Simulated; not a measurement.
Single point with PBE, no spin polarisation. Cutoff 420 eV, PAW datasets, 6×6×6 Γ-centred k mesh, fermi-dirac filling (width 0.1 eV).

Computed maps in the lattice plane spanned by b (left to right, 5.97 Å, 18 points from zero) and c (bottom to top, 5.97 Å, 18 points from zero), 90° apart, at height 0.000 along a. The fields are smooth PAW ones with compensation charges, not the true ones near nuclei.

Valence density. Digits on a logarithmic scale: 0 up to 0.03 e/Å³, each further digit a factor of 1.6, 9 from 1.3 e/Å³ up:
```
999755566788876799
998644446789876689
876543345688876567
666653345677765445
677765445666653345
688876567876543345
789876689998644446
788876799999755566
777666899999866677
766555799999767888
764444689998667898
654334567876567888
654335666654456777
654456777654335666
876567888654334567
998667898764444689
999767888766555799
999866677777666899
```

ELF. Ten even steps from '0' (0.06) to '9' (0.75):
```
798334557899996268
764321125899997347
323320015899996333
467641014799974223
799974223467641014
899996333323320015
899997347764321125
899996268798334557
988874377377347888
875543389786269999
852112346774379999
851002332333369999
741014676432247999
432247999741014676
333369999851002332
774379999852112346
786269999875543389
377347888988874377
```

Task: The cell is IrSe2. Which atoms lie within 0.2 Å of this plane, and where (fractions of b and c)?

Result: Ir at (0.00, 0.00), Ir at (0.50, 0.50). The whole cell:
```
Ir Se
1.0
     5.96889    0.00000    0.00000
     0.00000    5.96889    0.00000
     0.00000    0.00000    5.96889
Ir Se
4 8
Cartesian
  0.0000 0.0000 0.0000
  2.9844 0.0000 2.9844
  2.9844 2.9844 0.0000
  0.0000 2.9844 2.9844
  2.2921 2.2921 2.2921
  0.6924 3.6768 5.2765
  5.2765 0.6924 3.6768
  3.6768 5.2765 0.6924
  3.6768 3.6768 3.6768
  5.2765 2.2921 0.6924
  0.6924 5.2765 2.2921
  2.2921 0.6924 5.2765
```

Origin: a known structure type with other elements, at an estimated volume, so it need not be a known compound. Caveats: many states at the Fermi level without spin polarisation, so a magnetic state may lie lower.

Time and hardware: the run behind this (12 atoms in its input) took 4.9 min (wall time) on one thread (processor not recorded). The program was a development build.
